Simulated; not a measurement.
Runs of the program on Ge. The structure is tetragonal, space group I4/mmm (No. 139). Conventional cell: a = 3.217 Å, b = 3.217 Å, c = 3.746 Å, α = 90.00°, β = 90.00°, γ = 90.00°. Around Ge (site symmetry 4/mmm) lie 12 Ge at 2.95 to 3.22 Å. The cell was built by a generator and needn't be a form met in nature.

| task | level | spin | cell | k mesh | cutoff (eV) | points for each segment of the path | gap on the mesh (eV) | pressure (GPa) | relaxed volume (Å³/atom) |
| --- | --- | --- | --- | --- | --- | --- | --- | --- | --- |
| band structure | r2SCAN | SOC, no magnetisation | as given | 9 × 9 × 9 | 500 | 14 | none | (a) | - |
| relaxation of cell and atoms | PBEsol+D3(BJ) | off | relaxed | 12 × 12 × 12 | 420 | - | none | 0.0 | 17.39 |
| relaxation of cell and atoms | RPBE+D3(BJ) | off | relaxed | 12 × 12 × 12 | 420 | - | none | 0.0 | 15.26 |
| relaxation of cell and atoms | PBEsol+D4 | off | relaxed | 12 × 12 × 12 | 420 | - | none | 0.0 | 17.99 |

Alike in all rows: potentials or basis built-in PAW; smearing fermi-dirac 0.05 eV.

**Question.** Estimate the missing entries.

**Answer.** (a) -2.3.

Caveats: the PAW data sets come from PBE, with cores solved anew for the run's functional, which leaves a small shift of forces and pressure; the plane-wave basis is chosen anew once the cell has moved, so the energies of steps on either side of that aren't comparable (some runs); pairwise dispersion overbinds metals, which lowers pressure and volume (some runs); the volume moved by over 15 % (some runs).

A k mesh can miss the band edges, and rows without SOC leave out spin-orbit coupling on Ge.

A gap of «none» marks a metal or a gap under the smearing width.

Runs at the PBE level aren't shown here.

Wall time of the runs: PBEsol+D4 cell relaxation, 4.6 s; PBEsol+D3(BJ) cell relaxation, 5.9 s; RPBE+D3(BJ) cell relaxation, 6.2 s; r2SCAN band structure with spin-orbit coupling, 6.5 s. They ran on 2 threads of Intel Xeon 6975P-C (Granite Rapids). Launch command: `dft run input.yaml --threads 2 --pin off --max-ram 5632MiB --backend cpu --events-out ev --progress --plain --runs-dir out`. The times give a sense of scale, and aren't a controlled comparison. The hosts were shared, so the times are rough. The program was a development build.
